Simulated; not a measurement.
# Be and Cd on the sites of zinc blende: ordering energies of BeCd2S3

Method: DFT PBE, scalar-relativistic, plane waves, PAW. All cells share a 420 eV cutoff and Γ-centred k meshes spaced at most about 0.3 Å⁻¹ (2π included). No spin polarisation.

These are static total energies at zero pressure. Each row is a relaxed arrangement of Be and Cd on shared sites of the zinc blende type. The column n gives the unlike atoms among the 12 nearest shared sites, averaged over those sites; energies count from the lowest row.

```tsv
row	space group	source	atoms	n (of 12)	V (Å³/atom)	gap on mesh (eV)	ΔE (meV/atom)
1	P3m1 (No. 156)	invented	6	4.00	21.95	1.54	94
2	I-4m2 (No. 119)	invented	6	5.33	21.63	1.61	?
3	Imm2 (No. 44)	invented	6	6.67	21.51	1.67	13
4	Cc (No. 9)	invented	12	6.67	21.37	1.82	0
```

The cell of row 2:

```
Be Cd S
1.0
    -1.92983    1.92983    8.71102
     1.92983   -1.92983    8.71102
     1.92983    1.92983   -8.71102
Be Cd S
1 2 3
Direct
  0.00000 0.00000 0.00000
  0.65617 0.65617 0.00000
  0.34383 0.34383 0.00000
  0.43860 0.93860 0.50000
  0.06140 0.56140 0.50000
  0.75000 0.25000 0.50000
```

Task: Estimate the missing energy, and say where the row ranks.

Result: 48 meV/atom, above row 3 and below row 1. The energy falls with n on the whole, though n alone doesn't fix it. Rows 3 and 4 share n and still differ by 13 meV/atom, so farther pairs, strain or a change of electronic state count too. Row 2: Be has 4 S at 2.21 Å; Cd is surrounded by 4 S at 2.53–2.54 Å; around S on a site of symmetry 2mm lie 2 Be at 2.21 Å and 2 Cd at 2.54 Å; S on a site of symmetry -4m2 is surrounded by 4 Cd at 2.53 Å.

Kohn–Sham gaps at this level usually fall short of measured ones. The one arrangement computed on the rock salt type lies 0.32 eV/atom higher than the lowest row. The lowest form computed is outside the table: Cmc2_1, 16 meV/atom below the lowest row. Only small cells were tried; in real samples the shared sites are often disordered. Some structure types and database cells were kept out of the candidates from the start, so a known form may be missing.
